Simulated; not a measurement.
Geometry optimisation: input, command and trajectory.

```yaml
crystal:
  lattice:
    - [2.8879308943, 2.8894541685, 5.7072341848]
    - [-2.8866402745, -2.8857205902, 5.7047220857]
    - [8.6194361043, -5.7314980605, 2.8520902433]
  atoms:
    - { symbol: Al, position: [0.4001748237, 0.9993133416, 0.2004281317] }
    - { symbol: Al, position: [0.3006978274, 0.4983089989, 0.3995244555] }
    - { symbol: Al, position: [0.8000258583, 0.9990551496, 0.3994361872] }
    - { symbol: Al, position: [0.7006243631, 0.4992845984, 0.5997080969] }
    - { symbol: Al, position: [0.8998012715, 0.4987766455, 0.2005488768] }
    - { symbol: Ga, position: [0.200390624, 0.9990038713, 0.5997655185] }
    - { symbol: Ga, position: [0.1003404827, 0.4986679061, 0.8000238743] }
    - { symbol: Ga, position: [0.6000885317, 0.9992352834, 0.7999615662] }
    - { symbol: Ga, position: [0.0002607392, 0.9988671052, 0.0001932722] }
    - { symbol: Ga, position: [0.5001514177, 0.4992580677, 0.9998689912] }
    - { symbol: As, position: [0.576387244, 0.8734148669, 0.5991424085] }
    - { symbol: As, position: [0.4759428998, 0.3746344777, 0.799340584] }
    - { symbol: As, position: [0.9754673122, 0.8741327764, 0.7999813883] }
    - { symbol: As, position: [0.3752127873, 0.8747206118, 0.0008285919] }
    - { symbol: As, position: [0.7740764037, 0.8730521563, 0.2004404613] }
    - { symbol: As, position: [0.6747585068, 0.3734969582, 0.4001670632] }
    - { symbol: As, position: [0.1747372965, 0.8729509314, 0.3989386679] }
    - { symbol: As, position: [0.0749228674, 0.3747436433, 0.5991743488] }
    - { symbol: As, position: [0.875167989, 0.3743459517, 0.0008542148] }
    - { symbol: As, position: [0.2741334018, 0.3733386215, 0.2002693771] }
  symmetry: { detect: false }
basis:
  ecutwfc: 420
kpoints:
  mp_grid: { grid: [3, 3, 2] }
hamiltonian:
  xc: pbe
scf:
  occupations: { method: gaussian, width: 0.1 }
  lower_state_search: "off"
output:
  forces: true
  stress: true
  eigenvalues: true
relax:
  adjacent_minimum: "off"
  f_tol: 0.04
  max_steps: 25
  cell: { stress_tol: 0.3 }
```

```bash
dft run input.yaml --threads 4 --pin off --max-ram 9216MiB --backend cpu --events-out ev --progress --plain --runs-dir out
```

All numbers below come from DFT PBE, scalar-relativistic, plane waves, PAW.

Of 3 frames 3 are shown, positions in Å and forces in eV/Å; the SCF threshold varies from step to step. Steps run on the plane waves of an earlier cell, with a Pulay correction in the pressure. The basis is chosen afresh for the last frame, the zero of the energies, and at times for earlier ones too; energy and pressure step there, also at an unchanged geometry.

```xyz
20
Lattice="2.8879 2.8895 5.7072 -2.8866 -2.8857 5.7047 8.6194 -5.7315 2.8521" Properties=species:S:1:pos:R:3:forces:R:3 pbc="T T T" step=1 free_energy_over_end_meV_per_atom=0.30 pressure_GPa=-0.16
Al   -0.0014   -2.8762    8.5563   -0.0050    0.0017    0.0385
Al    2.8736   -2.8590    5.6983   -0.0116   -0.0039    0.0624
Al    2.8694   -2.8607   11.4045    0.0074   -0.0007    0.0625
Al    5.7512   -2.8536    8.5573   -0.0089    0.0048    0.0150
Al    2.8874    0.0112    8.5527    0.0042   -0.0072    0.0484
Ga    2.8646   -5.7414    8.5533   -0.0193    0.0158    0.0320
Ga    5.7461   -5.7344    5.6992   -0.0001   -0.0024    0.0327
Ga    5.7438   -5.7346   11.4068   -0.0051   -0.0058    0.0299
Ga   -2.8810   -2.8828    5.7003   -0.0086   -0.0026    0.0420
Ga    8.6215   -5.7263    8.5543    0.0035   -0.0024    0.0325
As    4.3076   -4.2890    9.9810    0.0061   -0.0131   -0.0453
As    7.1829   -4.2873    7.1333    0.0040    0.0038   -0.0384
As    7.1892   -4.2890   12.8355    0.0048    0.0007   -0.0545
As   -1.4343   -1.4448    7.1338   -0.0085    0.0244   -0.0450
As    1.4430   -1.4316    9.9700    0.0063    0.0032   -0.0340
As    4.3197   -1.4217    7.1230   -0.0026   -0.0003   -0.0318
As    1.4234   -4.3007    7.1150    0.0286   -0.0233   -0.0324
As    4.2992   -4.2991    4.2743    0.0176   -0.0029   -0.0444
As    1.4542    1.4436    7.1328   -0.0171    0.0131   -0.0436
As    1.4402   -1.4331    4.2655    0.0044   -0.0028   -0.0264
20
Lattice="2.8634 2.8631 5.7460 -2.8654 -2.8654 5.7482 8.5960 -5.7324 2.8732" Properties=species:S:1:pos:R:3:forces:R:3 pbc="T T T" step=2 free_energy_over_end_meV_per_atom=-0.01 pressure_GPa=-0.01
Al    0.0042   -2.8652    8.6178    0.0026    0.0040    0.0250
Al    2.8673   -2.8605    5.7439    0.0021    0.0000    0.0208
Al    2.8638   -2.8644   11.4910    0.0020    0.0013    0.0190
Al    5.7292   -2.8621    8.6129   -0.0004    0.0046    0.0227
Al    2.8692   -0.0014    8.6164    0.0005    0.0005    0.0299
Ga    2.8669   -5.7289    8.6147   -0.0001    0.0033    0.0276
Ga    5.7347   -5.7268    5.7381    0.0009   -0.0002    0.0191
Ga    5.7296   -5.7312   11.4849    0.0025    0.0029    0.0191
Ga   -2.8627   -2.8619    5.7417    0.0028   -0.0020    0.0238
Ga    8.5970   -5.7294    8.6120    0.0067   -0.0010    0.0238
As    4.2984   -4.2868   10.0525    0.0007   -0.0041   -0.0181
As    7.1615   -4.2918    7.1839   -0.0023   -0.0001   -0.0265
As    7.1653   -4.2977   12.9249   -0.0030   -0.0009   -0.0198
As   -1.4246   -1.4334    7.1845   -0.0039   -0.0043   -0.0231
As    1.4398   -1.4356   10.0485   -0.0019    0.0021   -0.0243
As    4.2992   -1.4301    7.1785    0.0036   -0.0056   -0.0239
As    1.4313   -4.2905    7.1744   -0.0013   -0.0027   -0.0272
As    4.2917   -4.2940    4.3060    0.0000   -0.0025   -0.0200
As    1.4395    1.4292    7.1842   -0.0020    0.0030   -0.0253
As    1.4409   -1.4341    4.3016   -0.0092    0.0018   -0.0223
20
Lattice="2.8634 2.8631 5.7460 -2.8654 -2.8654 5.7482 8.5960 -5.7324 2.8732" Properties=species:S:1:pos:R:3:forces:R:3 pbc="T T T" step=3 free_energy_over_end_meV_per_atom=0.00 pressure_GPa=-0.01
Al    0.0042   -2.8652    8.6178    0.0026    0.0040    0.0250
Al    2.8673   -2.8605    5.7439    0.0020    0.0000    0.0208
Al    2.8638   -2.8644   11.4910    0.0020    0.0013    0.0190
Al    5.7292   -2.8621    8.6129   -0.0004    0.0046    0.0227
Al    2.8692   -0.0014    8.6164    0.0005    0.0005    0.0299
Ga    2.8669   -5.7289    8.6147   -0.0001    0.0033    0.0275
Ga    5.7347   -5.7268    5.7381    0.0008   -0.0002    0.0190
Ga    5.7296   -5.7312   11.4849    0.0025    0.0029    0.0191
Ga   -2.8627   -2.8619    5.7417    0.0028   -0.0019    0.0238
Ga    8.5970   -5.7294    8.6120    0.0067   -0.0010    0.0238
As    4.2984   -4.2868   10.0525    0.0007   -0.0041   -0.0181
As    7.1615   -4.2918    7.1839   -0.0023   -0.0001   -0.0265
As    7.1653   -4.2977   12.9249   -0.0030   -0.0009   -0.0198
As   -1.4246   -1.4334    7.1845   -0.0039   -0.0043   -0.0231
As    1.4398   -1.4356   10.0485   -0.0019    0.0021   -0.0243
As    4.2992   -1.4301    7.1785    0.0036   -0.0057   -0.0239
As    1.4313   -4.2905    7.1744   -0.0012   -0.0028   -0.0272
As    4.2917   -4.2940    4.3060    0.0000   -0.0026   -0.0200
As    1.4395    1.4292    7.1842   -0.0020    0.0030   -0.0253
As    1.4409   -1.4341    4.3016   -0.0092    0.0018   -0.0223
```

It took 62 s on 4 threads of Arm Neoverse V2, on a shared host, peak memory 1.7 GiB.

The k mesh is coarse.